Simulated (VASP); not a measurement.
# Settings for Si: elastic tensor

Si, Fd-3m (no. 227), 2 atoms in the cell. PBE, elastic tensor by finite differences; PAW potentials Si (PBE set). VASP 6.6.1.

Wanted: bulk modulus within 1.5 %; shear modulus within 3 %; lowest eigenvalue of the elastic tensor within 5 %.

Geometry: relaxed with this functional.

POSCAR:
```
Si
1.0
    0.0000000000      2.7342289917      2.7342289917
    2.7342289917      0.0000000000      2.7342289917
    2.7342289917      2.7342289917      0.0000000000
Si
2
Direct
    0.5000000000      0.5000000000      0.5000000000
    0.7500000000      0.7500000000      0.7500000000
```

The series start from Plane-wave cutoff (eV): 370; k mesh: 8x8x8; SCF threshold (eV): 1e-7; Precision mode: Accurate; Displacements: NFREE 2, POTIM 0.015. Each series keeps the choices made before it, and each single choice may use up half of a tolerance.

## Plane-wave cutoff (eV)

| Plane-wave cutoff (eV) | Bulk modulus (GPa) | Shear modulus (GPa) | Lowest eigenvalue of the elastic tensor (GPa) | Time (s) |
|---|---|---|---|---|
| 240 | 88.92 | 63.21 | 75.31 | 36 |
| 290 | 89.32 | 63.21 | 75.25 | 56 |
| 370 | 89.24 | 62.93 | 75.02 | 58 |
| 440 | 89.11 | 62.77 | 74.88 | 88 |
| 540 (reference) | 89.13 | 62.78 | 74.89 | 107 |

## k mesh

| k mesh | Bulk modulus (GPa) | Shear modulus (GPa) | Lowest eigenvalue of the elastic tensor (GPa) | Time (s) |
|---|---|---|---|---|
| 4x4x4 | 91.2 | 63.72 | 76.13 | 12 |
| 6x6x6 | 89.35 | 63.3 | 75.46 | 20 |
| 8x8x8 | 88.92 | 63.21 | 75.31 | 36 |
| 10x10x10 (reference) | 88.8 | 63.15 | 75.23 | 60 |

## SCF threshold (eV)

| SCF threshold (eV) | Bulk modulus (GPa) | Shear modulus (GPa) | Lowest eigenvalue of the elastic tensor (GPa) | Time (s) |
|---|---|---|---|---|
| 1e-6 | 89.34 | 63.29 | 75.44 | 18 |
| 1e-7 | 89.35 | 63.3 | 75.46 | 20 |
| 1e-8 (reference) | 89.33 | 63.31 | 75.49 | 23 |

## Precision mode

| Precision mode | Bulk modulus (GPa) | Shear modulus (GPa) | Lowest eigenvalue of the elastic tensor (GPa) | SCF iterations | Time (s) |
|---|---|---|---|---|---|
| Accurate | 89.34 | 63.29 | 75.44 | 105 | 18 |
| Normal | 89.3 | 63.27 | 75.4 | 105 | 11 |
| Single | 89.16 | 63.18 | 75.32 | 105 | 15 |

## Displacements

| Displacements | Bulk modulus (GPa) | Shear modulus (GPa) | Lowest eigenvalue of the elastic tensor (GPa) | Time (s) |
|---|---|---|---|---|
| NFREE 2, POTIM 0.015 | 89.3 | 63.27 | 75.4 | 11 |
| NFREE 4 | 89.32 | 63.15 | 75.1 | 20 |
| NFREE 1 | 87.84 | 64.04 | 75.4 | 5.9 |

## Question

The rows run from the loosest to the tightest (no order: precision mode, displacements). For each series: choose the loosest value from which every tighter one stays within half of the tolerance; where there is no order, keep the first row unless others stay within half of the tolerance and take at least 30 % less time, and then take the fastest.

## Answer

- Plane-wave cutoff (eV): 240
- k mesh: 6x6x6
- SCF threshold (eV): 1e-6
- Precision mode: Normal
- Displacements: NFREE 2, POTIM 0.015

## All choices together

| Input | Bulk modulus (GPa) | Shear modulus (GPa) | Lowest eigenvalue of the elastic tensor (GPa) | Time (s) |
|---|---|---|---|---|
| program defaults, k mesh 4x4x4 (naive) | 91.26 | 61.18 | 73.01 | 5.0 |
| chosen settings | 89.3 | 63.27 | 75.4 | 11 |
| reference settings throughout | 89.02 | 62.72 | 74.82 | 200 |

The tolerance is met.

## The input

INCAR:
```
ALGO = Normal ; EDIFF = 1E-6
ENCUT = 240 ; GGA = PE
IBRION = 6 ; ISIF = 3
ISMEAR = 0 ; KPAR = 2
LASPH = True ; LCHARG = False
LREAL = False ; LWAVE = False
NELM = 120 ; NFREE = 2
NSW = 1 ; POTIM = 0.015
PREC = Normal ; SIGMA = 0.02
```

KPOINTS:
```
Automatic mesh
0
Gamma
  6 6 6
  0 0 0
```

Commands:
```
cat potpaw_PBE.64/Si/POTCAR > POTCAR
mpirun -np 2 vasp_std > vasp.out
```

Limits: the cell was relaxed beforehand at a higher cutoff and on a dense mesh; whether these settings would do for relaxing it wasn't tried.

The chosen input took VASP 6.6.1 11 s on 2 cores (AMD EPYC 7R13 (Zen 3)), a shared host.

## An input that fails: stress derivatives not asked (ISIF 2)

It runs to its end, but its output holds no elastic tensor.

Changes against the starting input:
```
- ISIF = 3
+ ISIF = 2
```
